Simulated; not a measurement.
Computed with DFT PBE, scalar-relativistic, plane waves, PAW. Settings: cutoff 420 eV, Γ-centred meshes spaced at most about 0.3 Å⁻¹, and about 0.25 Å⁻¹ or finer for metals (2π included), Gaussian smearing. No spin polarisation.

Each guess is relaxed in cell and atoms at zero pressure, on a coarse mesh first where it starts far from rest and then on a converged one. The steps can't lower the symmetry of the start, but it can rise. Energies are static (0 K, no zero-point motion).

Two unrelaxed guesses for In5GaN6:

A.

```cif
data_structure
_symmetry_space_group_name_H-M 'P-4m2'
_symmetry_Int_Tables_number 115
_cell_length_a 3.6588
_cell_length_b 3.6588
_cell_length_c 15.5228
_cell_angle_alpha 90.000
_cell_angle_beta 90.000
_cell_angle_gamma 90.000
_cell_volume 207.80
loop_
_atom_site_label
_atom_site_type_symbol
_atom_site_symmetry_multiplicity
_atom_site_Wyckoff_symbol
_atom_site_fract_x
_atom_site_fract_y
_atom_site_fract_z
_atom_site_occupancy
In1 In 2 f 0.50000 0.50000 0.16667 1
In2 In 2 e 0.00000 0.00000 0.33333 1
In3 In 1 c 0.50000 0.50000 0.50000 1
Ga1 Ga 1 a 0.00000 0.00000 0.00000 1
N1 N 2 g 0.50000 0.00000 0.25000 1
N2 N 2 g 0.00000 0.50000 0.41667 1
N3 N 2 g 0.50000 0.00000 0.91667 1
```

B.

```cif
data_structure
_symmetry_space_group_name_H-M 'P4/mmm'
_symmetry_Int_Tables_number 123
_cell_length_a 3.6588
_cell_length_b 3.6588
_cell_length_c 15.5228
_cell_angle_alpha 90.000
_cell_angle_beta 90.000
_cell_angle_gamma 90.000
_cell_volume 207.80
loop_
_atom_site_label
_atom_site_type_symbol
_atom_site_symmetry_multiplicity
_atom_site_Wyckoff_symbol
_atom_site_fract_x
_atom_site_fract_y
_atom_site_fract_z
_atom_site_occupancy
In1 In 2 g 0.00000 0.00000 0.83333 1
In2 In 2 h 0.50000 0.50000 0.33333 1
In3 In 1 b 0.00000 0.00000 0.50000 1
Ga1 Ga 1 c 0.50000 0.50000 0.00000 1
N1 N 2 g 0.00000 0.00000 0.66667 1
N2 N 2 h 0.50000 0.50000 0.83333 1
N3 N 1 a 0.00000 0.00000 0.00000 1
N4 N 1 d 0.50000 0.50000 0.50000 1
```

Problem. Where do they end, and which end is lower?

Solution. A ends lower, by 264 meV/atom. A: P-4m2 at 17.3 Å³/atom → P-4m2 at 15.3 Å³/atom; B: P4/mmm at 17.3 Å³/atom → P4/mmm at 12.6 Å³/atom. Counting N atoms around Ga and In (those within 1.25 times the shortest such distance or 1.15 times the sum of covalent radii, 1.27 where that leaves under three), the end of A has In 4, Ga 4 and the end of B has In 6, Ga 6. End of A. Conventional cell: a = 3.503 Å, c = 14.958 Å. In on a site of symmetry 2mm has 4 N at 2.18 Å; around Ga lie 4 N at 2.03 Å; N on its first site has 4 In at 2.18 Å; 4 more sites not described. End of B. Conventional cell: a = 3.294 Å, c = 13.897 Å. In on a site of symmetry 4mm has 6 N at 2.20–2.38 Å; Ga has 2 N at 2.15 Å and 4 N at 2.33 Å; N on a site of symmetry 4mm has 6 In at 2.33–2.38 Å; 5 more sites not described.

Ends held by symmetry can be saddle points. Even the lowest of the cells shown lies +0.06 eV/atom against the elements. Some candidate types were left out of the draw beforehand, so a known form may be missing.
